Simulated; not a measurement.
**6 guesses for Ge₂Sb and where they end**

Theory: DFT PBE, scalar-relativistic, plane waves, PAW. Settings: cutoff 420 eV, Γ-centred meshes spaced at most about 0.3 Å⁻¹, and about 0.25 Å⁻¹ or finer for metals (2π included), Gaussian smearing. No spin polarisation in the final relaxations.

Each guess was relaxed in cell and atoms at zero pressure, within the symmetry of its start. Temperature and zero-point effects are left out. Coordination counts all near atoms (for each partner element, those within 1.25 times its shortest distance or 1.15 times the sum of covalent radii, where it is the nearest in units of that sum or under 1.3; a plus sign parts groups by distance over the sum of covalent radii; the shortest distance is added where it exceeds 1.18 times the sum of covalent radii; a slash parts the counts of unlike sites).

| guess | made from | start group | V start (Å³/atom) | end group | V end (Å³/atom) | coordination at the end | gap on mesh (eV) | E over the lowest end (meV/atom) |
| --- | --- | --- | --- | --- | --- | --- | --- | --- |
| 1 | TaB2 type | P6/mmm | 19.0 | P6/mmm | 22.2 | Ge 11 from 2.9 Å, Sb 2+12 | 0 | 161 |
| 2 | ZrS2 type | P-3m1 | 25.4 | P-3m1 | 23.0 | Ge 6, Sb 6 | 0 | 0 |
| 3 | FeSi2 type | P4/mmm | 20.3 | P4/mmm | 26.0 | Ge 6, Sb 8 | 0 | 168 |
| 4 | Hg2Rh type | P4/mmm | 21.0 | P4/mmm | 24.6 | Ge 8, Sb 8 from 3.1 Å | 0 | 115 |
| 5 | random cell | P6/mmm | 22.3 | P6/mmm | 23.2 | Ge 2+6, Sb 8 | 0 | 127 |
| 6 | random cell | F-43m | 23.9 | ? | ? | ? | ? | ? |

Guess 6 as it starts:

```xyz
3
Lattice="0.0000 3.2967 3.2967 3.2967 0.0000 3.2967 3.2967 3.2967 0.0000" Properties=species:S:1:pos:R:3 pbc="T T T"
Ge    4.9450    4.9450    4.9450
Ge    3.2967    3.2967    3.2967
Sb    0.0000    0.0000    0.0000
```

Task: Predict the end of this guess and its energy over the lowest end.

Result: It ends in space group F-43m (No. 216), with a = 6.729 Å, 25.4 Å³/atom and no gap. It lies 177 meV/atom over the lowest end, above guess 3 and so the highest of the set. Counting all near atoms, this end has Ge 8/10 from 2.9 Å, Sb 4+6 and the lowest (guess 2) has Ge 6, Sb 6.

```cif
data_structure
_symmetry_space_group_name_H-M 'P 1'
_symmetry_Int_Tables_number 1
_cell_length_a 4.7585
_cell_length_b 4.7585
_cell_length_c 4.7585
_cell_angle_alpha 60.000
_cell_angle_beta 60.000
_cell_angle_gamma 60.000
_cell_volume 76.19
loop_
_atom_site_label
_atom_site_type_symbol
_atom_site_fract_x
_atom_site_fract_y
_atom_site_fract_z
_atom_site_occupancy
Ge1 Ge 0.75000 0.75000 0.75000 1
Ge2 Ge 0.50000 0.50000 0.50000 1
Sb1 Sb 0.00000 0.00000 0.00000 1
```

Formation energies are uncorrected and refer to the elements' standard structures at the same level.

Task: Is the lowest end bound against the elements?

Result: No: its formation energy is +0.18 eV/atom. A positive value: parting into the elements would lower its energy.

For metals, differences of a few meV/atom aren't resolved. These runs have no spin–orbit coupling, which can matter for Sb. Cells relaxed within their symmetry can be saddle points. A lower structure may well exist outside this small set. Some structure types and database cells were kept out of the candidates from the start, so a known form may be missing.

Cost: 6 of the runs behind this (PBE cell relaxation; inputs of 3 atoms) needed 44 s to 1.7 min of wall time each (median 57 s), on one thread of Intel Xeon Platinum 8488C (Sapphire Rapids). Launch command: `dft run input.yaml --threads 1 --pin off --max-ram 2560MiB --backend cpu --events-out ev --progress --plain --runs-dir out`. The hosts were shared, so the times are rough. The program was a development build.
